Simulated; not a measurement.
Level of theory: DFT PBE, scalar-relativistic, plane waves, PAW. All cells share a 420 eV cutoff and Γ-centred k meshes spaced at most about 0.3 Å⁻¹ (about 0.25 or finer for metals, 2π included). No spin polarisation.

Each guess is relaxed in cell and atoms at zero pressure, on a coarse mesh first where it starts far from rest and then on a converged one. The steps can't lower the symmetry of the start, but it can rise. Energies are static (0 K, no zero-point motion).

Two unrelaxed guesses for Ta₂Si₂Ge:

A.

```yaml
crystal:
  lattice:
    - [5.20013, 0.00000, 0.00000]
    - [0.00000, 5.20013, 0.00000]
    - [0.00000, 0.00000, 3.58478]
  atoms:
    - { symbol: Ta, position: [0.50000, 0.00000, 0.50000] }
    - { symbol: Ta, position: [0.00000, 0.50000, 0.50000] }
    - { symbol: Si, position: [0.00000, 0.00000, 0.50000] }
    - { symbol: Si, position: [0.50000, 0.50000, 0.50000] }
    - { symbol: Ge, position: [0.00000, 0.00000, 0.00000] }
```

B.

```yaml
crystal:
  lattice:
    - [3.62457, 0.00000, 0.00000]
    - [-1.81228, 3.13897, 0.00000]
    - [0.00000, 0.00000, 7.51905]
  atoms:
    - { symbol: Ta, position: [0.33333, 0.66667, 0.23754] }
    - { symbol: Ta, position: [0.33333, 0.66667, 0.76246] }
    - { symbol: Si, position: [0.66667, 0.33333, 0.34781] }
    - { symbol: Si, position: [0.66667, 0.33333, 0.65219] }
    - { symbol: Ge, position: [0.33333, 0.66667, 0.00000] }
```

Question: Do they relax into the same structure? If not, which is lower?

Answer: No. B ends lower, by 0.55 eV/atom. A: P4/mmm at 19.4 Å³/atom → P4/mmm at 23.6 Å³/atom; B: P-6m2 at 17.1 Å³/atom → P-6m2 at 17.7 Å³/atom. Counting Ge or Si atoms around Ta (for each partner element, those within 1.25 times its shortest distance or 1.15 times the sum of covalent radii, where it is the nearest in units of that sum or under 1.3; a plus sign parts groups by distance over the sum of covalent radii), the end of A has Ta 4+4 and the end of B has Ta 4. The end of B holds Si–Si pairs (shortest 2.32 Å); in the end of A the shortest Si–Si distance is 3.51 Å. End of A. Conventional cell: a = 4.958 Å, c = 4.797 Å. Ta is surrounded by 4 Si at 2.48 Å and 4 Ge at 3.45 Å; Si on its first site is surrounded by 2 Ge at 2.40 Å and 4 Ta at 2.48 Å; around Ge lie 2 Si at 2.40 Å; 1 more site not described. End of B. Conventional cell: a = 2.963 Å, c = 11.644 Å. Ta has 1 Ge at 2.60 Å, 3 Si at 2.68 Å and 6 Ta at 2.96 Å; Si has 1 Si at 2.32 Å, 3 Ta at 2.68 Å and 6 Si at 2.96 Å; around Ge lie 2 Ta at 2.60 Å and 6 Ge at 2.96 Å.

Ends held by symmetry can be saddle points. Neither end is the lowest form computed: that has space group Cm (No. 8) and lies 0.36 eV/atom below the better end. Even the lowest of the cells shown lies +0.27 eV/atom against the elements. Spin–orbit coupling, which can matter for Ta, is left out. Some candidate types were left out of the draw beforehand, so a known form may be missing.
